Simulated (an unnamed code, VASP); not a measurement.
# BeH2 in VASP and in the unnamed code

```
Be H
1.0
    -3.57995    3.57995    3.57995
     3.57995   -3.57995    3.57995
     3.57995    3.57995   -3.57995
Be H
6 12
Cartesian
  3.5799 0.0000 1.7900
  1.7900 0.0000 3.5799
  3.5799 1.7900 0.0000
  0.0000 3.5799 1.7900
  1.7900 3.5799 0.0000
  0.0000 1.7900 3.5799
  2.5429 -0.6350 2.5429
  2.9449 1.0371 1.0371
  1.0371 4.2149 -1.0371
  4.2149 -1.0371 1.0371
  1.0371 -1.0371 4.2149
  -1.0371 4.2149 1.0371
  1.0371 1.0371 2.9449
  4.2149 1.0371 -1.0371
  2.5429 2.5429 -0.6350
  1.0371 2.9449 1.0371
  -0.6350 2.5429 2.5429
  -1.0371 1.0371 4.2149
```

Change from the starting cell: the structure that the rattled cell fell into.

Alike in both runs: task single point; functional PBE; k mesh 4 × 4 × 4; occupations gaussian, width 0.1 eV; no spin polarisation.

|  | VASP | unnamed code |
| --- | --- | --- |
| version | VASP 6.6.1 | unnamed code |
| potentials or method | VASP PAW PBE potentials, release 64 (Be, H) | scalar-relativistic, plane waves, PAW |
| plane-wave cutoff (eV) | 520 | 420 |
| valence electrons in the cell | 24 | 24 |

The unnamed code gave:

| Property | Result |
| --- | --- |
| gap on the k mesh at the Fermi level (eV) | 5.36 |
| least direct gap on the mesh (eV) | 5.68 |
| pressure (GPa) | 0.0 |
| rms of the force components (eV/Å) | 0.004 |

Task: What did VASP give for the same quantities?

Result: gap on the k mesh at the Fermi level (eV): 5.36; least direct gap on the mesh (eV): 5.67; pressure (GPa): 0.0; rms of the force components (eV/Å): 0.007.

Atom by atom the forces differ by 0.004 eV/Å (rms over components). The functional is the same, so the differences come from potentials, cutoffs and numerics.

A k mesh can miss the band edges.

How long it took:

- unnamed code: 3.1 s of wall time on 1 thread of an Arm Neoverse V1, started by `dft run input.yaml --threads 1 --pin off --max-ram 2560MiB --backend cpu --events-out ev --progress --plain --runs-dir out`.

Each time is that of a single run on a shared host, so it is rough. A run may also have computed things that aren't shown. The unnamed code was a development build. These times show the scale of the cost.
